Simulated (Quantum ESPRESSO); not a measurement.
GaF: phonons at points of the zone under several settings

```
Ga F
1.0
     0.00000    2.57696    2.57696
     2.57696    0.00000    2.57696
     2.57696    2.57696    0.00000
Ga F
1 1
Direct
  0.25000 0.25000 0.25000
  0.00000 0.00000 0.00000
```

The cell was built by a generator and needn't be a form met in nature.

All runs used Quantum ESPRESSO 7.5; potentials GBRV 1.5 PBEsol; k mesh 4 × 4 × 4, shifted; relaxed cell; no spin polarisation; cutoff 762 eV; occupations smeared at first, fixed for the response.

| level | point | frequencies (cm⁻¹) |
| --- | --- | --- |
| PBEsol | Γ (0.000, 0.000, 0.000) | ? |
| PBEsol | L (0.500, 0.500, 0.500) | 77i 77i 57 57 113 153 |

**Question.** What stands in the row left open?

**Answer.** Frequencies 0 0 0 79 79 79 cm⁻¹.

Values marked i are imaginary: the cell is unstable against those modes at that level, or the meshes are too thin.

Caveats: some modes are imaginary (some runs).

Cost: of two timed runs behind this (PBEsol phonon), the shorter took 11 min of wall time and the longer 16 min, on one thread of AMD EPYC (Zen 3). The hosts were shared, so the times are rough.
